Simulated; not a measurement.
The calculation used an electronic-structure code, DFT PBE, scalar-relativistic, plane waves, PAW, and for the lanthanide a 4f-in-core norm-conserving potential. All cells share a 630 eV cutoff and Γ-centred k meshes spaced at most about 0.3 Å⁻¹ (about 0.25 or finer for metals, 2π included). No spin polarisation.

Temperature and zero-point effects are left out.

Two relaxed structures of LiDy4Ru:

A.

```yaml
crystal:
  lattice:
    - [4.78638, 0.00000, 0.00000]
    - [0.00000, 4.78638, 0.00000]
    - [0.00000, 0.00000, 7.04292]
  atoms:
    - { symbol: Li, position: [0.50000, 0.50000, 0.00000] }
    - { symbol: Dy, position: [0.00000, 0.50000, 0.24169] }
    - { symbol: Dy, position: [0.50000, 0.00000, 0.24169] }
    - { symbol: Dy, position: [0.00000, 0.50000, 0.75831] }
    - { symbol: Dy, position: [0.50000, 0.00000, 0.75831] }
    - { symbol: Ru, position: [0.00000, 0.00000, 0.00000] }
```

B.

```yaml
crystal:
  lattice:
    - [3.48393, 0.00000, 0.00000]
    - [-1.74197, 3.01717, 0.00000]
    - [0.00000, 0.00000, 15.35126]
  atoms:
    - { symbol: Li, position: [0.00000, 0.00000, 0.50000] }
    - { symbol: Dy, position: [0.66667, 0.33333, 0.87398] }
    - { symbol: Dy, position: [0.66667, 0.33333, 0.32370] }
    - { symbol: Dy, position: [0.33333, 0.66667, 0.67630] }
    - { symbol: Dy, position: [0.33333, 0.66667, 0.12602] }
    - { symbol: Ru, position: [0.00000, 0.00000, 0.00000] }
```

Task: Which is lower in energy, and by how much?

Result: A is lower, by 42 meV/atom. A has space group P4/mmm (No. 123), 26.9 Å³/atom and no gap on its mesh; B has space group P-3m1 (No. 164), 26.9 Å³/atom and no gap. Counting all near atoms (those within 1.25 times the shortest distance at each site; a plus sign parts nearer from farther groups; a slash parts the counts of unlike sites), A has Li 8+4, Dy 4+6, Ru 8+4 and B has Li 12, Dy 3+6/12, Ru 6+6. In A, Li has 8 Dy at 2.94 Å and 4 Ru at 3.38 Å; Dy is surrounded by 2 Li at 2.94 Å, 2 Ru at 2.94 Å, 5 Dy at 3.38–3.40 Å and 1 Dy at 3.64 Å; Ru has 8 Dy at 2.94 Å and 4 Li at 3.38 Å. In B, Li has 6 Dy at 3.37 Å and 6 Li at 3.48 Å; around Dy on its first site lie 3 Ru at 2.79 Å and 9 Dy at 3.48–3.64 Å; Ru is surrounded by 6 Dy at 2.79 Å and 6 Ru at 3.48 Å; 1 more site not described. Both come from invented guesses. The lowest form computed isn't among them: it has space group C2/m (No. 12), 26.4 Å³/atom and lies 105 meV/atom below the best shown.

Cells relaxed within their symmetry can be saddle points. Some types were kept out of the candidates beforehand, so the set may lack a known form.

The lanthanide is trivalent by construction, without f bands, f moments or other valences.
